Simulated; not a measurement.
All numbers below come from an electronic-structure code, DFT PBE, scalar-relativistic, plane waves, PAW. Settings: cutoff 420 eV, Γ-centred meshes spaced at most about 0.3 Å⁻¹ (2π included), Gaussian smearing. No spin polarisation.

These are static total energies at zero pressure.

**Question.** Order these relaxed structures of BeCd₂Te₃ by energy, lowest first, with the energy over the lowest of them.
A.

```xyz
6
Lattice="-2.1971 2.1971 9.7143 2.1971 -2.1971 9.7143 2.1971 2.1971 -9.7143" Properties=species:S:1:pos:R:3 pbc="T T T"
Be    0.0000    0.0000    0.0000
Cd    0.0000    0.0000   12.7928
Cd    0.0000    0.0000    6.6357
Te    0.0000    2.1971    4.8571
Te    2.1971    0.0000    8.4356
Te    2.1971    0.0000    1.2787
```

B.

```xyz
12
Lattice="6.6545 -3.8483 0.0000 6.6545 3.8483 0.0000 0.0000 0.0000 7.2494" Properties=species:S:1:pos:R:3 pbc="T T T"
Be    6.6545    2.6695    3.5977
Be    6.6545   -2.6695    7.2224
Cd    8.7886   -1.3108    3.6273
Cd    4.5204   -1.3108    3.6273
Cd    8.7886    1.3108    0.0026
Cd    4.5204    1.3108    0.0026
Te    4.6638    1.4385    2.8511
Te    8.6453    1.4385    2.8511
Te    6.6545   -2.8305    2.4751
Te    4.6638   -1.4385    6.4758
Te    8.6453   -1.4385    6.4758
Te    6.6545    2.8305    6.0998
```

C.

```xyz
6
Lattice="-2.2005 6.6469 3.1898 2.2005 -6.6469 3.1898 2.2005 6.6469 -3.1898" Properties=species:S:1:pos:R:3 pbc="T T T"
Be    0.0000    0.0000    0.0249
Cd    0.0000    8.7785    0.0141
Cd    0.0000    4.5153    0.0141
Te    2.2005    4.6308   -1.7788
Te    0.0000    2.0161    1.4109
Te    0.0000    6.6469    1.9096
```

**Answer.** B (0 meV/atom), C (14 meV/atom), A (39 meV/atom). Forms: B Cmc2_1; C Imm2; A I-4m2. Counting Te atoms around Be and Cd (those within 1.25 times the shortest such distance or 1.15 times the sum of covalent radii): B has Be 4, Cd 4; C has Be 4, Cd 4; A has Be 4, Cd 4. All come from invented guesses.

These runs have no spin–orbit coupling, which can matter for Te. Cells relaxed within their symmetry can be saddle points. Some structure types and database cells were kept out of the candidates from the start, so a known form may be missing.
